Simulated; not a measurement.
System: Cs$_{2}$PdC$_{2}$ (parent space group No. 164, strained and rattled), 5 atoms in the cell.

Theory: HSE06, plane waves, all-electron PAW datasets generated for the crystal, Dirac's equation for the inner shells Cs 4p, Cs 3d, Pd 3p, Pd 3d and those below them, point nucleus.

Cutoff 760 eV; exchange singularity: regularized; k-mesh 2×2×2 Γ-centred; Fermi–Dirac smearing of 0.15 eV; no spin polarisation; no spin–orbit coupling.

```yaml
crystal:
  lattice:
    - [0.05561, 0.04872, 5.01927]
    - [5.57995, 0.01551, 0.06000]
    - [-2.77655, 4.86882, 0.01552]
  atoms:
    - { symbol: Cs, position: [0.10661, 0.74191, 0.49441] }
    - { symbol: Cs, position: [0.54409, 0.10084, 0.17836] }
    - { symbol: Pd, position: [0.80873, 0.44659, 0.83766] }
    - { symbol: C, position: [0.45284, 0.44055, 0.85457] }
    - { symbol: C, position: [0.19799, 0.40997, 0.81527] }
```
Lattice in Å, positions in fractions of it.

Forces on the other atoms:

| atom | Fx (eV/Å) | Fy (eV/Å) | Fz (eV/Å) |
| --- | --- | --- | --- |
| Cs2 | -0.043 | -0.037 | 0.036 |
| Pd3 | -0.023 | 0.002 | 3.056 |
| C5 | 0.126 | 0.524 | 4.989 |

Problem. What forces (eV/Å) act on C4 and Cs1, and what is the pressure?

Solution. C4: (-0.270, -0.532, -8.004); Cs1: (0.210, 0.042, -0.076). The pressure is 5.50 GPa.

The k-mesh is coarse, so these values belong to this mesh and can lie far from the converged ones.
